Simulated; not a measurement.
## Structures of Sr3Cl: which is lowest?

Plane-wave DFT with scalar-relativistic PAW potentials, cutoff 420 eV, Γ-centred meshes chosen by cell and gap, Gaussian smearing with energies taken to zero width. Every cell was relaxed (cell and atoms) in a run of its own, within the symmetry of its start. Functional: PBE.

Relaxed structures (starts from databases or built by putting these elements on another compound's sites):
A. Pm-3m, 4 atoms in the computed cell, a = 6.170 Å; sites (symmetry × multiplicity) Sr 4/mm.m × 3, Cl m-3m × 1; start: built
B. R-3c, 8 atoms in the computed cell, a = 7.619 Å, c = 21.413 Å; sites (symmetry × multiplicity) Sr .2 × 18, Cl -3. × 6; start: built

Q: Rank them by energy. Could pressure change the order?

A:
| structure | group | E − E(lowest) (meV/atom) | V (Å³/atom) | gap on mesh (eV) |
| --- | --- | --- | --- | --- |
| B | R-3c | 0.0 | 44.85 | 0.00 |
| A | Pm-3m | 423 | 58.73 | 0.00 |

B is lowest, 423 meV/atom under A. The lowest is also the densest of these, so pressure wouldn't bring one of the others in at first order. Other structures may lie lower than all of these, and vibrations aren't counted.

Spin polarisation was left out, and a magnetic state may lie lower.

Cost: of two timed runs behind this (PBE cell relaxation; inputs of 4 to 8 atoms), the shorter took 44 s of wall time and the longer 2.3 min, on one thread of Arm Neoverse V2. Launch command: `dft run input.yaml --threads 1 --pin off --max-ram 2560MiB --backend cpu --events-out ev --progress --plain --runs-dir out`. The hosts were shared, so the times are rough. The program was a development build.
